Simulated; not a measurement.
An input:

```yaml
crystal:
  lattice:
    - [0.0, 2.6361627368, 2.6361627368]
    - [2.6361627368, 0.0, 2.6361627368]
    - [2.6361627368, 2.6361627368, 0.0]
  atoms:
    - { symbol: Yb, position: [0.0, 0.0, 0.0] }
hamiltonian:
  xc: revpbe
  pseudopotentials:
    kind: paw
    paw:
      Yb: "pseudopotentials/Yb.paw"
basis:
  ecutwfc: 420
  fft_grid_basis: typed
kpoints:
  mp_grid: { grid: [17, 17, 17], shift: [0, 0, 0] }
magnetization:
  spin_polarized: false
scf:
  occupations: { method: fermi_dirac, width: 0.1 }
output:
  stress: true
```

Terminal output

```
Engine: dft, x86_64-unknown-linux-gnu
Pseudopotentials: kind: paw
Pseudopotential: Yb, paw, valence charge 24, recommended cutoff 420 eV (normal) 
Functional definition: revPBE
  parameter kappa = 1.245
  parameter beta = 0.06672455060314922
  exchange = pbe_x(kappa = kappa, mu = beta*pi^2/3)
  correlation = pbe_c(beta = beta)
Crystal: 1 atoms, lattice volume = 36.639 Å³
Basis set: ecut = 420 eV, 725 PW (Γ)
Bands: 16, of which v1, the nominal top of the filled ones, is band 12 counted from 1 (11 counted from 0)
Symmetry: 48 space group operations
Space group: Fm-3m (ITA 225), of the structure as read, at distance tolerance 3.3e-5 Å
k-points: 165 of 4913
Non-local potential: Yb, projectors of the file, l = 0: 3, l = 1: 2, l = 2: 2, l = 3: 3
PAW form: soft (Blöchl's): semilocal exchange-correlation on the pseudo side does not see the compensation charge
PAW frozen core: Yb, regenerated for the run's functional, and the local potential with it (the file was generated under x = pbe(κ = 0.804, μ = 0.2195149727645171), c = pbe(β = 0.06672455060314922))
PAW one-centre angular grid: Yb, 590 points (default); XC on 64 Gauss nodes
Initial density: superposition of atomic densities (neutral atoms: chi_scale 0, normalization atom), corrected by the library's trained network
Initial wavefunctions: pseudopotential atomic-orbital guess
Functional: x = revpbe(κ = 1.245, μ = 0.2195149727645171), c = pbe(β = 0.06672455060314922)
SCF iter   1: F=—  HF=-13803.729183 eV  |F-HF|=—  |Δ(HF+E_count)|=         —  Δρ=7.97e-3  dr2=1.93e-2  ethr=1.77e-3  ⟨swp⟩=5.6  Hψ=12786  notcnv=0
SCF iter   2: F=—  HF=-13803.721981 eV  |F-HF|=—  |Δ(HF+E_count)|=   7.20e-3  Δρ=3.34e-3  dr2=3.48e-3  ethr=8.03e-5  ⟨swp⟩=1.8  Hψ=5595  notcnv=0
SCF iter   3: F=—  HF=-13803.720835 eV  |F-HF|=—  |Δ(HF+E_count)|=   1.15e-3  Δρ=1.68e-3  dr2=9.59e-4  ethr=1.45e-5  ⟨swp⟩=1.1  Hψ=2679  notcnv=0
SCF iter   4: F=—  HF=-13803.720576 eV  |F-HF|=—  |Δ(HF+E_count)|=   2.60e-4  Δρ=1.99e-4  dr2=4.36e-6  ethr=4.00e-6  ⟨swp⟩=2.9  Hψ=4687  notcnv=0
SCF iter   5: F=—  HF=-13803.720596 eV  |F-HF|=—  |Δ(HF+E_count)|=   2.03e-5  Δρ=5.66e-5  dr2=8.10e-7  ethr=1.82e-8  ⟨swp⟩=2.1  Hψ=4719  notcnv=0
SCF iter   6: F=—  HF=-13803.720596 eV  |F-HF|=—  |Δ(HF+E_count)|=   4.58e-7  Δρ=3.47e-5  dr2=5.64e-7  ethr=3.37e-9  ⟨swp⟩=2.0  Hψ=4662  notcnv=0
SCF iter   7: F=-13803.720596 eV  HF=-13803.720596 eV  |F-HF|=4.09e-8  |Δ(HF+E_count)|=   4.39e-8  Δρ=3.84e-6  dr2=4.05e-9  ethr=4.17e-10  ⟨swp⟩=4.0  Hψ=11510  notcnv=0
SCF 1 converged in 7 iterations: F = -13803.720596 eV  dr2 = 4.05e-9
SCF converged after 7 iterations
Free energy (F): -13803.720596 eV
Harris-Foulkes:  -13803.720596 eV  (|F-HF|=4.09e-8)
Internal energy: -13803.633400 eV  (E = F + TS)
E sigma→0 (E₀):  -13803.676998 eV
Entropy (-TS):   -0.087196 eV (-87.196 meV/atom)
Fermi energy:    10.537909 eV
--- Per-component energies (eV) ---
  E_band       = -6.341009
  E_kinetic    = 353.586392
  E_local      = -6325.348848  (includes V_loc(G=0)·N_el)
  E_nonlocal   = 549.623512
  E_hartree    = 2750.730050
  E_xc         = -163.136801
  E_vxc        = -202.670027  (∫ρ·V_xc dr)
  E_paw        = -7362.630230  (= ΣΔE_a)
  E_vpaw       = 117.007686  (= ΣTr[D̂ρ^β])
  E_aug_tail   = 0.000003  (compensation charges beyond the density's cutoff)
  E_ewald      = -3606.353964
  E_core_change = -0.103513  (= ΣΔE_core)
  E_smearing   = -0.087196  (= −TS)
  E_closure    = 0.000000  (closes the sum)
  Σ components = -13803.720596   (vs F -13803.720596, Δ=0.00e0)
--- Stress (GPa, compression-positive) ---
        0.701151      -0.000000       0.000000
        0.000000       0.701151      -0.000000
       -0.000000       0.000000       0.701151
  P = ⅓ Tr σ = 0.7012 GPa (7.012 kbar)
```

Timing: the revPBE equation of state behind this took 7.3 s (wall time) on one thread (processor not recorded). The program was a development build.
